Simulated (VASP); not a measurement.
# NaF in VASP: relaxation of the atoms with PBE+D3(BJ)

Aim: the relaxation of the atoms of NaF with PBE+D3(BJ).

Everything below comes from runs of VASP 6.6.1. Logs are shortened: lines on timing, memory, paths and dates and some standing lists are left out, and cuts for length are marked.

## 1. The slab as given

The cell holds a slab with vacuum, 12 atoms: a = 3.271 Å, b = 3.271 Å, c = 25.564 Å, α = 90.00°, β = 90.00°, γ = 90.00°.

The cell was built by a generator and needn't be a form met in nature.

## 2. Relaxation of the atoms, PBE+D3(BJ)

The input, INCAR:

```
SYSTEM = NaF
ALGO = Normal ; DIPOL = 0.5 0.5 0.500
EDIFF = 1E-6 ; EDIFFG = -0.01
ENCUT = 520 ; GGA = PE
IBRION = 2 ; IDIPOL = 3
ISIF = 2 ; ISMEAR = 0
IVDW = 12 ; KPAR = 4
LASPH = .True. ; LCHARG = .False.
LDIPOL = .True. ; LREAL = .False.
LWAVE = .False. ; NELM = 120
NSW = 90 ; PREC = Accurate
SIGMA = 0.03
```

The input, KPOINTS:

```
k-points
0
Gamma
  8 8 1
  0 0 0
```

The input, POSCAR:

```
NaF
1.0
    3.2706517100      0.0000000000      0.0000000000
    0.0000000000      3.2706517100      0.0000000000
    0.0000000000      0.0000000000     25.5635000000
Na F
6 6
Direct
    0.0000000000      0.0000000000      0.2738279200
    0.5000000000      0.5000000000      0.3642967500
    0.0000000000      0.0000000000      0.4547655800
    0.5000000000      0.5000000000      0.5452344200
    0.0000000000      0.0000000000      0.6357032500
    0.5000000000      0.5000000000      0.7261720800
    0.5000000000      0.5000000000      0.2738279200
    0.0000000000      0.0000000000      0.3642967500
    0.5000000000      0.5000000000      0.4547655800
    0.0000000000      0.0000000000      0.5452344200
    0.5000000000      0.5000000000      0.6357032500
    1.0000000000      1.0000000000      0.7261720800
```

Potentials or basis: VASP PAW PBE potentials, release 64 (Na_pv, F).

Started as:

```
cat potpaw_PBE.64/Na_pv/POTCAR potpaw_PBE.64/F/POTCAR > POTCAR
mpirun -np 4 vasp_std > vasp.out
```

OUTCAR:

```text
SYSTEM = NaF
   EDIFF = 1E-6
   EDIFFG = -0.01
   ENCUT = 520
   GGA = PE
   IBRION = 2
   ISIF = 2
   ISMEAR = 0
   IVDW = 12
   LASPH = .True.
   LREAL = .False.
   NELM = 120
   NSW = 90
   PREC = Accurate
 IVDW          = 12

 ion  position               nearest neighbor table
   1  0.000  0.000  0.274-   8 2.31   7 2.31   7 2.31   7 2.31   7 2.31
   2  0.500  0.500  0.364-   7 2.31   9 2.31   8 2.31   8 2.31   8 2.31   8 2.31
   3  0.000  0.000  0.455-   8 2.31   9 2.31   9 2.31   9 2.31   9 2.31  10 2.31
   4  0.500  0.500  0.545-  11 2.31  10 2.31  10 2.31  10 2.31  10 2.31   9 2.31
   5  0.000  0.000  0.636-  10 2.31  12 2.31  11 2.31  11 2.31  11 2.31  11 2.31
   6  0.500  0.500  0.726-  11 2.31  12 2.31  12 2.31  12 2.31  12 2.31
   7  0.500  0.500  0.274-   2 2.31   1 2.31   1 2.31   1 2.31   1 2.31
   8  0.000  0.000  0.364-   1 2.31   3 2.31   2 2.31   2 2.31   2 2.31   2 2.31
   9  0.500  0.500  0.455-   2 2.31   3 2.31   3 2.31   3 2.31   3 2.31   4 2.31
  10  0.000  0.000  0.545-   5 2.31   4 2.31   4 2.31   4 2.31   4 2.31   3 2.31
  11  0.500  0.500  0.636-   4 2.31   6 2.31   5 2.31   5 2.31   5 2.31   5 2.31
  12  0.000  0.000  0.726-   5 2.31   6 2.31   6 2.31   6 2.31   6 2.31

  LATTYP: Found a simple tetragonal cell.
 ALAT       =     3.2706517100
 C/A-ratio  =     7.8160263662

  Lattice vectors:

 A1 = (   3.2706517100,   0.0000000000,   0.0000000000)
 A2 = (   0.0000000000,   3.2706517100,   0.0000000000)
 A3 = (   0.0000000000,   0.0000000000,  25.5635000000)

Analysis of symmetry for initial positions (statically):
=====================================================================
 Subroutine PRICEL returns:
 Original cell was already a primitive cell.

 Routine SETGRP: Setting up the symmetry group for a
 simple tetragonal supercell.

 Subroutine GETGRP returns: Found 16 space group operations
 (whereof  8 operations were pure point group operations)
 out of a pool of 16 trial point group operations.

The static configuration has the point symmetry C_4v.
 The point group associated with its full space group is D_4h.

Analysis of symmetry for dynamics (positions and initial velocities):
=====================================================================
 Subroutine PRICEL returns:
 Original cell was already a primitive cell.

 Routine SETGRP: Setting up the symmetry group for a
 simple tetragonal supercell.

 Subroutine GETGRP returns: Found 16 space group operations
 (whereof  8 operations were pure point group operations)
 out of a pool of 16 trial point group operations.

The dynamic configuration has the point symmetry C_4v.
 The point group associated with its full space group is D_4h.

 Subroutine INISYM returns: Found 16 space group operations
 (whereof  8 operations are pure point group operations),
 and found     1 'primitive' translations

----------------------------------------------------------------------------------------

                                     Primitive cell

  volume of cell :     273.4569

  direct lattice vectors                    reciprocal lattice vectors
     3.270651710  0.000000000  0.000000000     0.305749462  0.000000000  0.000000000
     0.000000000  3.270651710  0.000000000     0.000000000  0.305749462  0.000000000
     0.000000000  0.000000000 25.563500000     0.000000000  0.000000000  0.039118274

  length of vectors
     3.270651710  3.270651710 25.563500000     0.305749462  0.305749462  0.039118274

  position of ions in fractional coordinates (direct lattice)
     0.000000000  0.000000000  0.273827920
     0.500000000  0.500000000  0.364296750
     0.000000000  0.000000000  0.454765580
     0.500000000  0.500000000  0.545234420
     0.000000000  0.000000000  0.635703250
     0.500000000  0.500000000  0.726172080
     0.500000000  0.500000000  0.273827920
     0.000000000  0.000000000  0.364296750
     0.500000000  0.500000000  0.454765580
     0.000000000  0.000000000  0.545234420
     0.500000000  0.500000000  0.635703250
     0.000000000  0.000000000  0.726172080

  ion indices of the primitive-cell ions
   primitive index   ion index
                 1           1
                 2           2
                 3           3
                 4           4
                 5           5
                 6           6
                 7           7
                 8           8
                 9           9
                10          10
                11          11
                12          12

[... 24 lines left out ...]
 Found     15 irreducible k-points:

 Following reciprocal coordinates:
            Coordinates               Weight
  0.000000  0.000000  0.000000      1.000000
  0.125000  0.000000  0.000000      4.000000
  0.250000  0.000000  0.000000      4.000000
  0.375000  0.000000  0.000000      4.000000
  0.500000  0.000000  0.000000      2.000000
  0.125000  0.125000  0.000000      4.000000
  0.250000  0.125000  0.000000      8.000000
  0.375000  0.125000  0.000000      8.000000
  0.500000  0.125000  0.000000      4.000000
  0.250000  0.250000  0.000000      4.000000
  0.375000  0.250000  0.000000      8.000000
  0.500000  0.250000  0.000000      4.000000
  0.375000  0.375000  0.000000      4.000000
  0.500000  0.375000  0.000000      4.000000
  0.500000  0.500000  0.000000      1.000000
   k-points           NKPTS =     15   k-points in BZ     NKDIM =     15   number of bands    NBANDS=     50
   number of dos      NEDOS =    301   number of ions     NIONS =     12
   total plane-waves  NPLWV = 110592
   dimension x,y,z NGX =    24 NGY =   24 NGZ =  192
   dimension x,y,z NGXF=    48 NGYF=   48 NGZF=  384
   ions per type =               6   6
   NGX,Y,Z   is equivalent  to a cutoff of  12.20, 12.20, 12.49 a.u.
   NGXF,Y,Z  is equivalent  to a cutoff of  24.40, 24.40, 24.97 a.u.
 SYSTEM =  NaF
   PREC   = accura    normal or accurate (medium, high low for compatibility)
   ISTART =      0    job   : 0-new  1-cont  2-samecut
   ICHARG =      2    charge: 1-file 2-atom 10-const
   ISPIN  =      1    spin polarized calculation?
   LNONCOLLINEAR =      F non collinear calculations
   LSORBIT =      F    spin-orbit coupling
   LASPH  =      T    aspherical Exc in radial PAW
   ENCUT  =  520.0 eV  38.22 Ry    6.18 a.u.   6.08  6.08 47.53*2*pi/ulx,y,z
   NELM   =    120;   NELMIN=  2; NELMDL= -5     # of ELM steps
   EDIFF  = 0.1E-05   stopping-criterion for ELM
   LREAL  =      F    real-space projection
   EDIFFG = -.1E-01   stopping-criterion for IOM
   NSW    =     90    number of steps for IOM
   IBRION =      2    ionic relax: 0-MD 1-quasi-New 2-CG
   NFREE  =      1    steps in history (QN), initial steepest desc. (CG)
   ISIF   =      2    stress and relaxation
   ISYM   =      2    0-nonsym 1-usesym 2-fastsym
   POTIM  = 0.5000    time-step for ionic-motion
   TEBEG  =    0.0;   TEEND  =   0.0 temperature during run
   PSTRESS=    0.0 pullay stress
   NELECT =      84.0000    total number of electrons
   NUPDOWN=      -1.0000    fix difference up-down
   EMIN   =  10.00;   EMAX   =-10.00  energy-range for DOS
   EFERMI =   0.00;   METHOD = LEGACY
   ISMEAR =     0;   SIGMA  =   0.03  broadening in eV -4-tet -1-fermi 0-gaus
   EFERMI_NEDOS =   21; number of points for ismear=-14 and -15
   IALGO  =     38    algorithm
   IMIX   =      4    mixing-type and parameters
     AMIX     =   0.40;   BMIX     =  1.00
     AMIX_MAG =   1.60;   BMIX_MAG =  1.00
  volume/ion in A,a.u.               =      22.79       153.78
  Fermi-wavevector in a.u.,A,eV,Ry     =   1.104600  2.087391 16.601022  1.220141
  Thomas-Fermi vector in A             =   2.241075
   LORBIT       =      0    0 simple, 1 ext, 2 COOP (PROOUT), +10 PAW based schemes
   GGA     = PE    functional components
   LHFCALC =     F    Hartree Fock is set to
   AEXX    =    0.0000 exact exchange contribution
   IVDW    =    12    specifies the selected vdW correction
   LEPSILON=     F    determine dielectric tensor
   LRPA    =     F    only Hartree local field effects (RPA)
 conjugate gradient relaxation of ions
 non-spin polarized calculation
 Gauss-broadening in eV      SIGMA  =   0.03
  energy-cutoff  :      520.00
  volume of cell :      273.46
 maximum number of plane-waves:      7416
   NGX = 13   NGY = 13   NGZ = 95

--------------------------------------- Ionic step        1  -------------------------------------------

 number of electron      83.9999943 magnetization

 Free energy of the ion-electron system (eV)
  ---------------------------------------------------
  ext. energy  EPLUGINS =         0.00000000
  ---------------------------------------------------
  free energy    TOTEN  =       -51.01968078 eV

  energy without entropy =      -51.01968078  energy(sigma->0) =      -51.01968078

------------------------ aborting loop because EDIFF is reached ----------------------------------------

 Edisp (eV)   -1.74979

 E8    (eV) :    -0.7693
[... 135 lines left out ...]
  FREE ENERGIE OF THE ION-ELECTRON SYSTEM (eV)
  ---------------------------------------------------
  free  energy   TOTEN  =       -52.7728646411 eV

  energy  without entropy=      -52.7728646411  energy(sigma->0) =      -52.77286464

 dipolmoment           0.000000      0.000000     -0.000000 electrons x Angstroem

[... ionic steps 4 to 12 ...]

--------------------------------------- Ionic step       13  -------------------------------------------

 number of electron      83.9999977 magnetization

------------------------ aborting loop because EDIFF is reached ----------------------------------------
[... 95 lines left out ...]
--------------------------------------- Ionic step       15  -------------------------------------------

 number of electron      83.9999978 magnetization

 dipolmoment           0.000000      0.000000      0.000000 electrons x Angstroem

 Free energy of the ion-electron system (eV)
  ---------------------------------------------------
  ext. energy  EPLUGINS =         0.00000000
  ---------------------------------------------------
  free energy    TOTEN  =       -51.03093211 eV

  energy without entropy =      -51.03093211  energy(sigma->0) =      -51.03093211

 E-fermi :  -4.0590     XC(G=0):  -5.4244

 val. band max:       -4.2035914475   @ k =   0.0000   0.0000   0.0000
 cond. band min:       1.5538216979   @ k =   0.0000   0.0000   0.0000
 fundamental gap:      5.7574131454
 Fermi energy:        -4.0589663500

 k-point     1 :       0.0000    0.0000    0.0000
  band No.  band energies     occupation
      1     -23.7962      2.00000
      2     -23.7894      2.00000
      3     -23.6742      2.00000
      4     -23.6596      2.00000
      5     -23.4901      2.00000
      6     -23.4901      2.00000
[... 784 lines left out ...]
     49       8.8869      0.00000
     50       8.8924      0.00000

------------------------ aborting loop because EDIFF is reached ----------------------------------------

 vacuum level on the upper side and lower side of the slab       (xc-potential included)        -0.144        -0.144

 Edisp (eV)   -1.74345

 E8    (eV) :    -0.7666

  FORCE on cell =-STRESS in cart. coord.  units (eV):
  Direction    XX          YY          ZZ          XY          YZ          ZX
  --------------------------------------------------------------------------------------
  -------------------------------------------------------------------------------------
  Total      -0.91241    -0.91241    -0.25943     0.00000     0.00000    -0.00000
  in kB      -5.34579    -5.34579    -1.51997     0.00000     0.00000    -0.00000
  external pressure =       -4.07 kB  Pullay stress =        0.00 kB
[... 27 lines left out ...]
  FREE ENERGIE OF THE ION-ELECTRON SYSTEM (eV)
  ---------------------------------------------------
  free  energy   TOTEN  =       -52.7743810666 eV

  energy  without entropy=      -52.7743810666  energy(sigma->0) =      -52.77438107

 reached required accuracy - stopping structural energy minimisation

 vacuum level on the upper side and lower side of the slab         2.471         2.471
```

It took 13 min on 4 MPI ranks of AMD EPYC 7R43 (Zen 3), shared host; peak memory 0.42 GiB.

What came out:

| Item | Value |
| --- | --- |
| Free energy | -52.7744 eV |
| Energy gained by relaxing | 0.4 meV/atom |
| Ionic steps | 15 |
| Largest force after relaxing | 0.009 eV/Å |
| Band gap on the k mesh | 5.76 eV, direct |
| Dispersion energy per atom | -0.145 eV |

Forces in eV/Å, atoms in the order of the input:
```
Na   0.000  0.000  0.004
Na   0.000  0.000 -0.008
Na   0.000  0.000  0.001
Na   0.000  0.000 -0.001
Na   0.000  0.000  0.008
Na   0.000  0.000 -0.004
F    0.000  0.000  0.000
F    0.000  0.000 -0.002
F    0.000  0.000 -0.009
F    0.000  0.000  0.009
F    0.000  0.000  0.002
F    0.000  0.000  0.000
```

Step by step:
```tsv
step	energy change (eV)	largest force (eV/Å)	pressure (GPa)
1	0.0000	0.1363	-0.27
2	-0.0020	0.0948	-0.28
3	-0.0034	0.0339	-0.29
4	-0.0037	0.0222	-0.29
5	-0.0039	0.0198	-0.30
6	-0.0039	0.0197	-0.30
7	-0.0040	0.0158	-0.31
8	-0.0042	0.0172	-0.33
9	-0.0040	0.0480	-0.37
10	-0.0043	0.0235	-0.34
11	-0.0044	0.0187	-0.35
12	-0.0046	0.0106	-0.37
13	-0.0047	0.0289	-0.42
14	-0.0047	0.0194	-0.39
15	-0.0049	0.0087	-0.41
```

Final structure:
```
CELL_PARAMETERS angstrom
3.27065 0.00000 0.00000
0.00000 3.27065 0.00000
0.00000 0.00000 25.56350
ATOMIC_POSITIONS crystal
Na 0.00000 0.00000 0.27303
Na 0.50000 0.50000 0.36381
Na 0.00000 0.00000 0.45465
Na 0.50000 0.50000 0.54535
Na 0.00000 0.00000 0.63619
Na 0.50000 0.50000 0.72697
F 0.50000 0.50000 0.27190
F 0.00000 0.00000 0.36381
F 0.50000 0.50000 0.45467
F 0.00000 0.00000 0.54533
F 0.50000 0.50000 0.63619
F 0.00000 0.00000 0.72810
```
